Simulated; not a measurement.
**LiTiO2 (R-3m)**

Level of theory: DFT PBE, scalar-relativistic, plane waves, PAW.

Cutoff 420 eV; k points 18×18×18 on the computed 4-atom cell (Γ-centred); Gaussian smearing, width 0.10 eV; no spin polarisation.

The structure is relaxed at this level of theory with its symmetry kept, and needn't be the ground state of this composition.

```cif
data_structure
_symmetry_space_group_name_H-M 'R-3m:H'
_symmetry_Int_Tables_number 166
_cell_length_a 2.9121
_cell_length_b 2.9121
_cell_length_c 14.9894
_cell_angle_alpha 90.000
_cell_angle_beta 90.000
_cell_angle_gamma 120.000
_cell_volume 110.09
loop_
_atom_site_label
_atom_site_type_symbol
_atom_site_symmetry_multiplicity
_atom_site_Wyckoff_symbol
_atom_site_fract_x
_atom_site_fract_y
_atom_site_fract_z
_atom_site_occupancy
Li1 Li 3 a 0.00000 0.00000 0.00000 1
Ti1 Ti 3 b 0.66667 0.33333 0.83333 1
O1 O 6 c 0.33333 0.66667 0.91262 1
```

| Item | Value |
| --- | --- |
| Space group | R-3m (No. 166) |
| Volume per atom | 9.17 Å³ |
| Formation energy from the elements' standard states (uncorrected) | -2.608 eV/atom |
| Kohn–Sham band gap | none (metal) |
| Density of states at the Fermi level | 1.7 states/eV per cell |
| Orbital (Löwdin) character within 0.5 eV of the Fermi level | Ti 3d 84 %, O 2p 14 % |
| Bader charge by site (e) | Li (1 in the cell) 0.90, Ti (1 in the cell) 1.87, O (2 in the cell) -1.38 |

A magnetic start lost its moments in a first run, so spin was left out; other magnetic orders weren't tried.

The cell was found from a structure generator's guess, not taken from experiment. Löwdin shares on free-atom orbitals overweight diffuse shells.

Wall time of the runs with 4 atoms in the input, where recorded: PBE single point (2 runs), 17 s to 2.7 min each; PBE cell relaxation, 11 min. They ran on one thread of Intel Xeon at 2.5 GHz (Skylake/Cascade Lake). Launch command: `dft run input.yaml --threads 1 --pin off --max-ram 2560MiB --backend cpu --events-out ev --progress --plain --runs-dir out`. The times give a sense of scale, and aren't a controlled comparison. The hosts were shared, so the times are rough. The program was a development build.
